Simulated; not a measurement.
The calculation used DFT PBE, scalar-relativistic, plane waves, PAW. All cells share a 420 eV cutoff and Γ-centred k meshes spaced at most about 0.3 Å⁻¹ (about 0.25 or finer for metals, 2π included). Spin is collinear in cells that carry moments; the others ran without spin or lost their moments.

Each guess is relaxed in cell and atoms at zero pressure, on a coarse mesh first where it starts far from rest and then on a converged one. The steps can't lower the symmetry of the start, but it can rise. Energies are static (0 K, no zero-point motion).

Two unrelaxed guesses for BeZn4O:

A.

```
CELL_PARAMETERS angstrom
4.05069 0.00000 0.00000
0.00000 4.05069 0.00000
0.00000 0.00000 5.71202
ATOMIC_POSITIONS crystal
Be 0.50000 0.50000 0.50000
Zn 0.50000 0.00000 0.74904
Zn 0.00000 0.50000 0.25096
Zn 0.50000 0.00000 0.25096
Zn 0.00000 0.50000 0.74904
O 0.00000 0.00000 0.00000
```

B.

```
CELL_PARAMETERS angstrom
3.26404 0.00000 0.00000
-1.63202 2.82675 0.00000
0.00000 0.00000 6.95324
ATOMIC_POSITIONS crystal
Be 0.00000 0.00000 0.00000
Zn 0.33333 0.66667 0.74314
Zn 0.33333 0.66667 0.25686
Zn 0.66667 0.33333 0.74314
Zn 0.66667 0.33333 0.25686
O 0.00000 0.00000 0.50000
```

Problem. Do they relax into the same structure? If not, which is lower?

Solution. No. A ends lower, by 0.46 eV/atom. A: P4/mmm at 15.6 Å³/atom → P4/mmm at 13.7 Å³/atom; B: P6/mmm at 10.7 Å³/atom → P6/mmm at 13.7 Å³/atom. Counting Be or Zn atoms around O (for each partner element, those within 1.25 times its shortest distance or 1.15 times the sum of covalent radii, where it is the nearest in units of that sum or under 1.3; the shortest distance is added where it is long for a bond), the end of A has O 8 from 2.4 Å and the end of B has O 2 from 2.4 Å. End of A. Conventional cell: a = 3.836 Å, c = 5.570 Å. Be has 8 Zn at 2.35 Å; Zn has 2 Be at 2.35 Å, 2 O at 2.39 Å and 6 Zn at 2.71–2.84 Å; O is surrounded by 8 Zn at 2.39 Å. End of B. Conventional cell: a = 4.485 Å, c = 4.731 Å. Be has 2 O at 2.37 Å and 12 Zn at 2.84 Å; Zn has 2 Zn at 2.36–2.38 Å, 3 Zn at 2.59 Å, 3 Be at 2.84 Å and 3 O at 2.85 Å; O has 2 Be at 2.37 Å and 12 Zn at 2.85 Å (long contacts).

Ends held by symmetry can be saddle points. Another magnetic order may lie lower.
